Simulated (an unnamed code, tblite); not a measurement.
# BaMg$_{2}$Sb$_{2}$ with GFN2-xTB from a Python script

These are simulated results from tblite 0.8.0, not measurements. The cell was built from a prototype and was relaxed with r2SCAN in plane waves (unnamed code). It may be hypothetical. All runs are without spin polarisation.

The symmetry is P-3m1 (No. 164, trigonal); a = 4.791 Å, c = 8.191 Å in the conventional setting, 32.56 Å³ an atom. Ba is surrounded by 6 Sb at 3.54 Å; Mg is surrounded by 4 Sb at 2.90 Å; Sb is surrounded by 4 Mg at 2.90 Å and 3 Ba at 3.54 Å.

tblite solves periodic systems at the zone centre alone, so the script builds a cluster of 2×2×1 conventional cells (20 atoms), which folds in a coarse mesh of k points.

run.py reads:

```python
import json
from ase import Atoms
from ase.build import make_supercell
from ase.units import Bohr, GPa, Hartree
from tblite.interface import Calculator

atoms = Atoms(['Ba', 'Mg', 'Mg', 'Sb', 'Sb'],
              cell=[[4.79093524, 0.0, 0.0], [-2.39546762, 4.14907162, 0.0], [0.0, 0.0, 8.19082973]],
              scaled_positions=[[0.0, 0.0, 0.0], [0.333333333, 0.666666667, 0.62322328], [0.666666667, 0.333333333, 0.37677672], [0.333333333, 0.666666667, 0.269324651], [0.666666667, 0.333333333, 0.730675349]],
              pbc=True)
cluster = make_supercell(atoms, [[2, 0, 0], [0, 2, 0], [0, 0, 1]])
calc = Calculator('GFN2-xTB', cluster.numbers, cluster.positions / Bohr, lattice=cluster.cell[:] / Bohr, periodic=cluster.pbc)
calc.set('temperature', 0.02 / Hartree)
calc.set('max-iter', 150)
res = calc.singlepoint()
levels = res.get('orbital-energies') * Hartree
nv = round(res.get('orbital-occupations').sum() / 2)
cells = len(cluster) // len(atoms)
out = {'energy_per_cell': res.get('energy') * Hartree / cells, 'homo': levels[nv - 1], 'lumo': levels[nv],
       'stress': (-res.get('virial') * Hartree / cluster.get_volume() / GPa).tolist(), 'charges': res.get('charges')[:len(atoms)].tolist(), 'electrons': 2 * nv / cells}
json.dump(out, open('results.json', 'w'))
for key, value in out.items():
    print(key, value)
```

Command: `python run.py`.

Output:

```
------------------------------------------------------------
  cycle        total energy    energy error   density error
------------------------------------------------------------
      1     -21.22629113433  -2.1269170E+01   7.9274874E-01
      2     -13.28337735881   7.9429138E+00   8.7764020E-01
      3     -16.87572854347  -3.5923512E+00   7.9959021E-01
      4     -21.40170374788  -4.5259752E+00   6.5164113E-01
      5     -24.62734035803  -3.2256366E+00   3.9209403E-01
      6     -22.32330661870   2.3040337E+00   6.5459315E-01
      7     -24.73254478407  -2.4092382E+00   1.6011732E-01
      8     -24.80789399831  -7.5349214E-02   2.6432289E-01
      9     -24.49168096553   3.1621303E-01   3.5292959E-01
     10     -24.48069435983   1.0986606E-02   3.3858650E-01
     11     -25.67177369818  -1.1910793E+00   4.6166499E-01
     12     -25.93753274094  -2.6575904E-01   4.9239158E-01
     13     -25.04845802858   8.8907471E-01   9.2542032E-01
     14     -24.36866434325   6.7979369E-01   9.8467209E-01
     15     -24.47597428531  -1.0730994E-01   9.8373027E-01
     16     -24.23507097142   2.4090331E-01   1.0154411E+00
     17     -23.91243494466   3.2263603E-01   1.0683351E+00
     18     -24.10108323980  -1.8864830E-01   1.0143962E+00
     19     -25.81174679824  -1.7106636E+00   7.6409699E-01
     20     -25.79550876802   1.6238030E-02   7.6904684E-01
     21     -25.81138491217  -1.5876144E-02   7.7537800E-01
     22     -25.86253302091  -5.1148109E-02   7.7081361E-01
     23     -25.72563990331   1.3689312E-01   9.6848123E-01
     24     -22.14811684400   3.5775231E+00   1.2381747E+00
     25     -25.66855536763  -3.5204385E+00   4.9768573E-01
     26     -26.05971325184  -3.9115788E-01   5.0943880E-01
     27     -26.46925759898  -4.0954435E-01   5.3359771E-01
     28     -26.56064435878  -9.1386760E-02   5.3115276E-01
     29     -26.51214701332   4.8497345E-02   5.0841760E-01
     30     -26.71486383471  -2.0271682E-01   5.0457885E-01
     31     -26.64301193079   7.1851904E-02   3.7964505E-01
     32     -27.11199705736  -4.6898513E-01   2.8699524E-01
     33     -27.14537181483  -3.3374757E-02   2.2100072E-01
     34     -27.16596043854  -2.0588624E-02   2.1935274E-01
     35     -27.13248883911   3.3471599E-02   2.1243476E-01
     36     -26.09129925920   1.0411896E+00   4.7389872E-01
     37     -26.45705972241  -3.6576046E-01   3.7039492E-01
     38     -26.67841001975  -2.2135030E-01   2.9534586E-01
     39     -26.87400454327  -1.9559452E-01   2.4017470E-01
     40     -26.91569715419  -4.1692611E-02   2.3500052E-01
     41     -26.91207064330   3.6265109E-03   2.3720210E-01
     42     -26.75788996016   1.5418068E-01   2.9129796E-01
     43     -26.41420394023   3.4368602E-01   3.9962344E-01
     44     -26.66871361962  -2.5450968E-01   3.2699898E-01
     45     -26.79071631826  -1.2200270E-01   2.9372032E-01
     46     -26.79956319702  -8.8468788E-03   2.9058429E-01
     47     -27.10513796532  -3.0557477E-01   1.8962826E-01
     48     -26.90404044877   2.0109752E-01   2.7384647E-01
     49     -26.96525820115  -6.1217752E-02   2.4949438E-01
     50     -26.90132408309   6.3934118E-02   2.7310751E-01
     51     -26.98346963188  -8.2145549E-02   2.4267229E-01
     52     -27.22216727972  -2.3869765E-01   1.2619381E-01
     53     -27.23764443300  -1.5477153E-02   1.0817014E-01
     54     -27.22548567134   1.2158762E-02   1.1287174E-01
     55     -27.22863602398  -3.1503526E-03   1.0865882E-01
     56     -27.21096459728   1.7671427E-02   1.2400783E-01
     57     -27.23087383736  -1.9909240E-02   1.0710529E-01
     58     -27.24374955356  -1.2875716E-02   9.1404157E-02
     59     -27.24956297806  -5.8134245E-03   8.5771959E-02
     60     -27.26146762409  -1.1904646E-02   6.3616613E-02
     61     -27.26565798594  -4.1903619E-03   5.0089516E-02
     62     -27.26207242066   3.5855653E-03   5.7794208E-02
     63     -27.27446892795  -1.2396507E-02   4.0454664E-02
     64     -27.27828663349  -3.8177055E-03   3.0479922E-02
     65     -27.27902935903  -7.4272555E-04   2.7441302E-02
     66     -27.27898948532   3.9873717E-05   2.7822741E-02
     67     -27.28110098483  -2.1114995E-03   1.7039034E-02
     68     -27.28179101977  -6.9003494E-04   7.5263259E-03
     69     -27.28173953964   5.1480126E-05   8.0188689E-03
     70     -27.28173979281  -2.5316841E-07   8.0044618E-03
     71     -27.28170907725   3.0715565E-05   7.8018595E-03
     72     -27.28181123276  -1.0215551E-04   5.4285218E-03
     73     -27.28184986242  -3.8629667E-05   4.5376963E-03
     74     -27.28187831451  -2.8452089E-05   3.3357438E-03
     75     -27.28187705656   1.2579493E-06   3.2623699E-03
     76     -27.28190518059  -2.8124032E-05   1.9119520E-03
     77     -27.28190206897   3.1116240E-06   2.0327661E-03
     78     -27.28188014654   2.1922428E-05   2.7084410E-03
     79     -27.28186627283   1.3873715E-05   3.2398107E-03
     80     -27.28172854976   1.3772307E-04   5.5515188E-03
     81     -27.28173323513  -4.6853732E-06   5.5607001E-03
     82     -27.28186353856  -1.3030342E-04   3.0291423E-03
     83     -27.28190262978  -3.9091220E-05   1.6986126E-03
     84     -27.28190253776   9.2013309E-08   1.7084950E-03
     85     -27.28191846500  -1.5927237E-05   8.1255648E-04
     86     -27.28192271490  -4.2499032E-06   7.6197077E-04
     87     -27.28192358768  -8.7277971E-07   9.8699722E-04
     88     -27.28192349468   9.3005088E-08   1.1319525E-03
     89     -27.28192343853   5.6151627E-08   1.1024113E-03
     90     -27.28192321920   2.1933010E-07   1.5085694E-03
     91     -27.28190539153   1.7827668E-05   2.8540406E-03
     92     -27.28191117853  -5.7870002E-06   2.8388201E-03
     93     -27.28191566127  -4.4827463E-06   2.0000827E-03
     94     -27.28192205025  -6.3889718E-06   1.3055946E-03
     95     -27.28192156783   4.8241547E-07   1.3179891E-03
     96     -27.28192262878  -1.0609468E-06   1.1958115E-03
     97     -27.28192076934   1.8594384E-06   1.1630731E-03
     98     -27.28192099058  -2.2123967E-07   1.0300973E-03
     99     -27.28192159214  -6.0155658E-07   9.1554337E-04
    100     -27.28191992302   1.6691119E-06   1.0921157E-03
    101     -27.28191990884   1.4186927E-08   1.0382125E-03
    102     -27.28192100960  -1.1007589E-06   9.3530696E-04
    103     -27.28192294354  -1.9339473E-06   4.3138976E-04
    104     -27.28192363077  -6.8723033E-07   4.3142763E-04
    105     -27.28192403607  -4.0529800E-07   2.0069662E-04
    106     -27.28192345012   5.8595306E-07   4.2763914E-04
    107     -27.28192316571   2.8440761E-07   4.9681052E-04
    108     -27.28192406430  -8.9859207E-07   1.9198379E-04
    109     -27.28192408181  -1.7505478E-08   1.0182099E-04
    110     -27.28192411693  -3.5118354E-08   2.9584860E-05
    111     -27.28192411082   6.1110264E-09   4.9962201E-05
    112     -27.28192397888   1.3193710E-07   1.4867038E-04
    113     -27.28192411051  -1.3163223E-07   5.6951569E-05
    114     -27.28192411218  -1.6723334E-09   5.6002399E-05
    115     -27.28192411157   6.1191585E-10   4.2865800E-05
    116     -27.28192410301   8.5620684E-09   6.0607845E-05
    117     -27.28192412007  -1.7058074E-08   9.3152110E-06
------------------------------------------------------------

energy_per_cell -185.59474217966277
homo -18.036848102315727
lumo -14.522258205991086
stress [[-42.87466825345241, -0.00034690409164147976, -4.839967420871768e-05], [-0.0003469040916413811, -42.87506576030971, -8.594853765898527e-05], [-4.8399674209671235e-05, -8.594853765913353e-05, -34.76255575967746]]
charges [1.5509780640024275, 1.2445597191020739, 1.2445604170850395, -2.0200673462296033, -2.020059042658309]
electrons 16.0
```

The cycle table is in hartree for the whole cluster, and the lines after it are in eV (the energy for one cell). The printed stress is in GPa and positive in compression, and the pressure is its mean diagonal.

GFN2-xTB gives a gap of 3.51 eV. On the same cell, plane-wave PBE (unnamed code, 6×6×4 k points and the special points) gives a gap of 0.88 eV and r2SCAN a gap of 1.20 eV; on shared hosts these took about 10 and 21 core-seconds on the 5-atom cell. Spin-orbit coupling, left out in all these runs, can cut or reorder the gap by tenths of an eV, up to about 1 eV with Pb or Bi. xTB was fitted to molecules, so gaps, charges and pressures of solids can be far off, and the gap also depends on the size of the cluster.

The pressure on this cell is -40.2 GPa (positive in compression).

xTB was fitted mostly to molecules, and a small cluster samples few k points, so gaps, pressures and kinks along a curve can be far from a solid's.

Spin-orbit coupling is left out, which matters wherever the heavy atoms make up the band edges.
